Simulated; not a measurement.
**Energy ranking of Be2P structures**

These are results of DFT PBE, scalar-relativistic, plane waves, PAW, not measurements. Settings: cutoff 420 eV, Γ-centred meshes spaced at most about 0.3 Å⁻¹, and about 0.25 Å⁻¹ or finer for metals (2π included), Gaussian smearing. No spin polarisation.

Energies over the elements count from the elements' standard structures at the same level, with no fitted energy shifts. The references include black phosphorus.

All energies are static (0 K, no zero-point motion). Only the structures computed here compete, so a lower one can exist. The k mesh leaves some 4 meV/atom of noise in the energy of each metallic cell. No dispersion correction is applied, so the spacing and binding between layers, chains or molecules are poorly described (P-3m1), and this can change margins and order among such cells. In P-6m2, I4/mmm, P-3m1 an odd number of electrons in the primitive cell allows no gap without spin; a larger cell or a magnetic state could open one. The reference form of P is held partly by dispersion forces, which this level lacks.

Invented guesses were relaxed alike, and ends that match in structure were merged. ΔE counts from the first row. Coordination counts P atoms around Be (those within 1.25 times the shortest such distance or 1.15 times the sum of covalent radii; a plus sign parts nearer from farther groups; a slash parts the counts of unlike sites). The ends were matched against large subsets of the Crystallography Open Database and the Materials Project, so a missing match doesn't prove that a structure is unreported.

```csv
#,reached from,type and space group,atoms,Å³/atom,coordination,ΔE (meV/atom),gap on mesh (eV),in databases
1,"a relaxed cell, shaken at random and relaxed again",R3m (No. 160),6,12.6,Be 3/4,0,0.00,no match
2,ordered vacancies on the anion sites of nickel arsenide,P-6m2 (No. 187),3,14.1,Be 3,156,0.00,no match
3,"VNi2 type (Immm), changed on relaxing",I4/mmm (No. 139),3,10.5,Be 1+4,199,0.00,no match
4,YCd2 type (P-3m1),P-3m1 (No. 164),3,12.3,Be 3,203,0.00,no match
5,ThSi2 type (I4_1/amd),I4_1/amd (No. 141),6,11.2,Be 4,343,0.00,no match
```

The lowest: Space group R3m (No. 160), trigonal, a = 3.433 Å, c = 22.240 Å. Around Be on its first site lie 1 Be at 2.04 Å, 3 P at 2.22 Å and 3 Be at 2.32 Å; Be on its second site has 2 Be at 2.06–2.11 Å and 3 P at 2.23 Å; Be on its third site is surrounded by 1 Be at 2.06 Å, 4 P at 2.21–2.23 Å and 3 Be at 2.32 Å; Be on its fourth site has 2 Be at 2.04–2.11 Å and 3 P at 2.24 Å; P on its first site has 7 Be at 2.21–2.24 Å; 1 more site not described. Its energy over the elements is +0.08 eV/atom. A positive value: parting into the elements would lower its energy. An observed structure of this formula, if there is one, may be missing.

Space group R3m:H (No. 160). a = 3.433 Å, b = 3.433 Å, c = 22.240 Å, α = 90.00°, β = 90.00°, γ = 120.00°
```json
{"atom": "Be", "site": "3a", "symmetry": "3m", "x": "0.0000", "y": "0.0000", "z": "0.1395"}
{"atom": "Be", "site": "3a", "symmetry": "3m", "x": "0.6667", "y": "0.3333", "z": "0.2865"}
{"atom": "Be", "site": "3a", "symmetry": "3m", "x": "0.6667", "y": "0.3333", "z": "0.1940"}
{"atom": "Be", "site": "3a", "symmetry": "3m", "x": "0.0000", "y": "0.0000", "z": "0.0479"}
{"atom": "P", "site": "3a", "symmetry": "3m", "x": "0.6667", "y": "0.3333", "z": "0.0947"}
{"atom": "P", "site": "3a", "symmetry": "3m", "x": "0.3333", "y": "0.6667", "z": "0.2402"}
```

The second: Space group P-6m2 (No. 187), hexagonal, a = 3.402 Å, c = 4.221 Å. Be has 1 Be at 1.98 Å, 3 P at 2.20 Å and 1 Be at 2.24 Å; P is surrounded by 6 Be at 2.20 Å. Counting P atoms around Be, the first has Be 3/4 and the second has Be 3. Shaken at random and relaxed again, row 2 falls into row 1, 156 meV/atom lower, so it is a saddle point or a shallow minimum. Cells without such a test can be saddle points.

```
Be P
1.0
     3.40223    0.00000    0.00000
    -1.70111    2.94642    0.00000
     0.00000    0.00000    4.22097
Be P
2 1
Direct
  0.66667 0.33333 0.76540
  0.66667 0.33333 0.23460
  0.00000 0.00000 0.00000
```

Some types were kept out of the candidates beforehand, so the set may lack a known form.
